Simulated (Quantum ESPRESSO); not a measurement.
## HfGe: phonons at points of the zone under several settings

```xyz
2
Lattice="3.5958 0.0000 0.0000 0.0000 3.5958 0.0000 0.0000 0.0000 3.5958" Properties=species:S:1:pos:R:3 pbc="T T T"
Hf    0.0000    0.0000    0.0000
Ge    1.7979    1.7979    1.7979
```

The cell was built by a generator and needn't be a form met in nature.

All runs used Quantum ESPRESSO 7.5; potentials GBRV 1.5 LDA; k mesh 5 × 5 × 5; relaxed cell; no spin polarisation; cutoff 612 eV; occupations cold, width 0.2 eV.

```tsv
level	point	frequencies (cm⁻¹)
LDA	Γ (0.000, 0.000, 0.000)	?
LDA	M (0.500, 0.500, 0.000)	88i 63 66 66 207 207
LDA	R (0.500, 0.500, 0.500)	93 93 93 131 131 131
LDA	X (0.000, 0.500, 0.000)	60i 60i 63 108 108 163
```

Question: What stands in the row left open?

Answer: Frequencies 0 0 0 146 146 146 cm⁻¹.

Values marked i are imaginary: the cell is unstable against those modes at that level, or the meshes are too thin.

Caveats: the mesh is thin for the phonons of a metal; the q point doesn't lie on the k mesh, which can shift a metal's frequencies strongly unless the mesh is converged (some runs); some modes are imaginary (some runs).

For the row left open. Caveat: the k mesh is coarse; the mesh is thin for the phonons of a metal.

Timing: 4 timed runs behind this (LDA phonon) took 3.5 to 4.8 min of wall time each, on one thread of Arm Neoverse V1. The hosts were shared, so the times are rough.
